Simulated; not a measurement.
All numbers below come from DFT PBE, scalar-relativistic, plane waves, PAW. All cells share a 420 eV cutoff and Γ-centred k meshes spaced about 0.3 Å⁻¹ or finer (0.25 for metals, 2π included). No spin polarisation in the final relaxations.

These are static total energies at zero pressure. All come from trial cells, and lower structures may exist.

Question: Which of these relaxed structures of MgCd2S3 is the lowest in energy?
A.

```
Mg Cd S
1.0
     6.21259   -3.58608    0.00000
     6.21259    3.58608    0.00000
     0.00000    0.00000    6.73068
Mg Cd S
2 4 6
Cartesian
  6.2126 2.4065 0.0032
  6.2126 -2.4065 3.3686
  4.1604 -1.2106 0.0083
  8.2648 1.2106 3.3736
  8.2648 -1.2106 0.0083
  4.1604 1.2106 3.3736
  4.2018 -1.2265 4.1685
  8.2234 1.2265 0.8032
  6.2126 2.4674 4.2632
  6.2126 -2.4674 0.8978
  8.2234 -1.2265 4.1685
  4.2018 1.2265 0.8032
```

B.

```
Mg Cd S
1.0
     3.82659    0.00000    0.00000
    -1.91330    3.31393    0.00000
     0.00000    0.00000    9.38135
Mg Cd S
1 2 3
Cartesian
  0.0000 0.0000 0.0000
  1.9133 1.1046 6.2968
  0.0000 2.2093 3.0846
  0.0000 2.2093 7.9191
  1.9133 1.1046 1.4622
  0.0000 0.0000 4.6907
```

Answer: A. It has Mg and Cd ordered on wurtzite sites, space group Cmc2_1 (No. 36); the next, B, with Mg and Cd ordered on rock salt sites, space group P-3m1 (No. 164), lies 102 meV/atom higher. Counting S atoms around Cd and Mg (those within 1.25 times the shortest such distance or 1.15 times the sum of covalent radii, 1.27 where that leaves under three), the lowest has Mg 4, Cd 4 and the next has Mg 6, Cd 6.

With atoms moved at random, Cmc2_1 came back. Without a clear test, and held by symmetry: P-3m1.

Some candidate types were left out of the draw beforehand, so a known form may be missing.

Time and hardware: 4 of the runs behind this (PBE cell relaxation; inputs of 6 to 12 atoms) took 13 s to 8.2 min of wall time each, on one thread of AMD EPYC (Zen 3). Launch command: `dft run input.yaml --threads 1 --pin off --max-ram 2560MiB --backend cpu --events-out ev --progress --plain --runs-dir out`. The hosts were shared, so the times are rough. The program was a development build.
